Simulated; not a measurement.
A series in volume per atom on LaSb

Results calculated with an electronic-structure code, not measured. Plane-wave density functional theory, PAW datasets, Gaussian smearing 0.05 eV: one cell with all forces under 0.002 eV/angstrom; stress (xx yy zz yz xz xy) and pressure positive in compression; spin moments; energy counted from the lowest of this functional's runs near zero pressure.

Cell of the first row (space group Fm-3m, No. 225):
```
CELL_PARAMETERS angstrom
0.00000 3.19450 3.19450
3.19450 0.00000 3.19450
3.19450 3.19450 0.00000
ATOMIC_POSITIONS crystal
La 0.50000 0.50000 0.50000
Sb 0.00000 0.00000 0.00000
```

Settings of every row: functional PBE; exact exchange fraction 0; fraction rule fixed; exchange screening 0 Å⁻¹; dispersion D4; spin treatment none; moment partition spheres; spin axis none; wave cutoff 420 eV; k mesh 6x6x6; SCF start atoms; lower state search light; symmetry use detected.

Atom first moment, atom hubbard u: 0 on all atoms.

Limits: no spin-orbit coupling, which matters for these elements.

| row | volume per atom (Å³) | energy above zero pressure cell (meV per atom) | dispersion energy (meV per atom) | pressure (GPa) |
| --- | --- | --- | --- | --- |
| 1 | 32.599 | 10.4 | -417.6 | 2.5 |
| 2 | 33.278 | 2.52 | -408.7 | 1.19 |
| 3 | 33.957 | 0 | -400.2 | 0 |
| 4 | 34.033 | 0.03 | -399.2 | -0.13 |
| 5 | 34.17 | ? | ? | ? |
| 6 | 34.636 | 2.32 | -392 | -1.08 |
| 7 | 35.315 | 8.98 | -384.1 | -2.05 |

Question: what energy above zero pressure cell and dispersion energy should row 5 give?

Worked fit of energy above zero pressure cell. Take u = (V_r/V)^(2/3) − 1 with V_r = 33.995 Å³ an atom, which is twice the finite (Eulerian) strain; such expansions in the strain, on which the Birch-Murnaghan equation of state is built, carry the rest volume and the bulk modulus. The shown rows have u = 0.02835, 0.01431, 0.00075, -0.00074, -0.01238, -0.02508. Least squares give energy above zero pressure cell = 0.009 − 18.95 × u + 13549 × u² + 1685 × u³ meV per atom; a parabola predicts inner rows, each left out in turn, worse (root mean square 0.01 against 0.0061 meV per atom). All shown rows lie on it to the printed digit. Its lowest point lies at u = 0.0007, or V = 33.96 Å³ an atom, and the curvature there gives the bulk modulus at fixed shape and fractions, B = (4/9)(1 + u)² E″(u)/V = 56.9 GPa. The withheld row has u = -0.00342, so the fit gives 0.009 − 18.95 × (-0.00342) + 13549 × (-0.00342)² + 1685 × (-0.00342)³ = 0.23 meV per atom.

The calculation gave 0.24 meV per atom. The fit lies 0.01 meV per atom (4.2 % of the value, 0.096 % of the column's range) below it, one unit of the last digit.

Worked fit of dispersion energy. Take u = (V_r/V)^(2/3) − 1 with V_r = 33.995 Å³ an atom, which is twice the finite (Eulerian) strain; such expansions in the strain, on which the Birch-Murnaghan equation of state is built, carry the rest volume and the bulk modulus. The shown rows have u = 0.02835, 0.01431, 0.00075, -0.00074, -0.01238, -0.02508. Least squares give dispersion energy = −399.7 − 626.2 × u − 174 × u² meV per atom; a straight line predicts inner rows, each left out in turn, worse (root mean square 0.06 against 0.039 meV per atom). All shown rows lie on it to the printed digit. The withheld row has u = -0.00342, so the fit gives −399.7 − 626.2 × (-0.00342) − 174 × (-0.00342)² = -397.6 meV per atom.

The calculation gave -397.6 meV per atom. The fit meets it to the printed digit.

The other values of row 5: pressure -0.35 GPa.

Time and hardware: 7 timed runs behind this (inputs of 2 atoms) took 0.52 to 0.65 s of wall time each (median 0.57 s), on 4 threads of Intel Xeon Platinum 8488C (Sapphire Rapids). Launch command: `dft run input.yaml --threads 4 --pin off --max-ram 6144MiB --backend cpu --events-out ev --progress --plain --runs-dir out`. The hosts were shared, and the program was a development build.
